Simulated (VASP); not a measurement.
VASP 6.6.1 run: AlP

INCAR

```
SIGMA = 0.02
NSW = 40
LASPH = .TRUE.
ISIF = 3
NELM = 99
LREAL = .FALSE.
GGA = CA
NBANDS = 11
LWAVE = .FALSE.
EDIFF = 1E-7
ENCUT = 600
EDIFFG = 0.001
PREC = Accurate
LCHARG = .FALSE.
ISMEAR = -1
IBRION = 2
```

KPOINTS

```
KPOINTS created by Atomic Simulation Environment
0
Gamma
8 8 8
0 0 0
```

POSCAR

```
Al P
 1.0000000000000000
     0.0000000000000000    2.7537906549114881    2.7537906549114881
     2.7537906549114881   -0.0000000000000000    2.7537906549114881
     2.7537906549114881    2.7537906549114881    0.0000000000000000
 Al  P
   1   1
Cartesian
  0.0000000000000000  0.0000000000000000 -0.0000000000000000
  1.3768953274557441  1.3768953274557441  1.3768953274557441
```

The recommended LDA PAW datasets give the neutral cell 8 valence electrons.

Command

```
mpirun -np 1 vasp_std
```

Problem. How does this run end, and what does it give?

Solution. It converged. Results: relaxed cell vector lengths 3.843, 3.843, 3.843 Å; relaxed cell volume 40.14 Å³.

OSZICAR

```
N       E                     dE             d eps       ncg     rms          rms(c)
DAV:   1     0.139814943220E+02    0.13981E+02   -0.34369E+03   638   0.637E+02
DAV:   2    -0.106638625285E+02   -0.24645E+02   -0.23531E+02   852   0.953E+01
DAV:   3    -0.118046120535E+02   -0.11407E+01   -0.11388E+01   808   0.200E+01
DAV:   4    -0.118148207189E+02   -0.10209E-01   -0.10208E-01   798   0.231E+00
DAV:   5    -0.118149595254E+02   -0.13881E-03   -0.13880E-03   803   0.255E-01    0.451E+00
DAV:   6    -0.114609437980E+02    0.35402E+00   -0.70469E-01   721   0.303E+00    0.278E+00
DAV:   7    -0.114007654759E+02    0.60178E-01   -0.21014E-01   783   0.179E+00    0.139E+00
DAV:   8    -0.113955083339E+02    0.52571E-02   -0.16714E-02   737   0.591E-01    0.192E-01
DAV:   9    -0.113953403927E+02    0.16794E-03   -0.12027E-03   743   0.174E-01    0.659E-02
DAV:  10    -0.113953562505E+02   -0.15858E-04   -0.43981E-05   778   0.343E-02    0.202E-02
...
   2 F= -.11406475E+02 E0= -.11406475E+02  d E =-.111155E-01
       N       E                     dE             d eps       ncg     rms          rms(c)
DAV:   1    -0.114194685611E+02   -0.12994E-01   -0.15373E-01   710   0.180E+00    0.447E-01
DAV:   2    -0.114138527406E+02    0.56158E-02   -0.13135E-02   710   0.505E-01    0.258E-01
DAV:   3    -0.114127659149E+02    0.10868E-02   -0.38363E-03   743   0.258E-01    0.653E-02
DAV:   4    -0.114126879032E+02    0.78012E-04   -0.11459E-04   743   0.583E-02    0.574E-02
DAV:   5    -0.114126529225E+02    0.34981E-04   -0.34429E-05   725   0.256E-02    0.220E-02
DAV:   6    -0.114126525205E+02    0.40206E-06   -0.15086E-06   751   0.738E-03    0.817E-03
DAV:   7    -0.114126524866E+02    0.33885E-07   -0.15452E-07   510   0.184E-03
   3 F= -.11412652E+02 E0= -.11412652E+02  d E =-.172932E-01
```

```
ionic step  ΔE (meV/atom)  volume (Å³)  largest force (eV/Å)  pressure (GPa)  electronic steps
         1            0.0        41.77                 0.000           -3.30                13
         2           -5.6        39.22                 0.000            2.19                 8
         3           -8.6        40.14                 0.000            0.00                 7
```

On sound settings the LDA relaxation ends at 40.14 Å³.

The VASP run behind this (2 atoms in its input) took 19 s of wall time on one MPI rank of Intel Xeon Platinum 8488C. The host was shared with other jobs, which can slow a run.
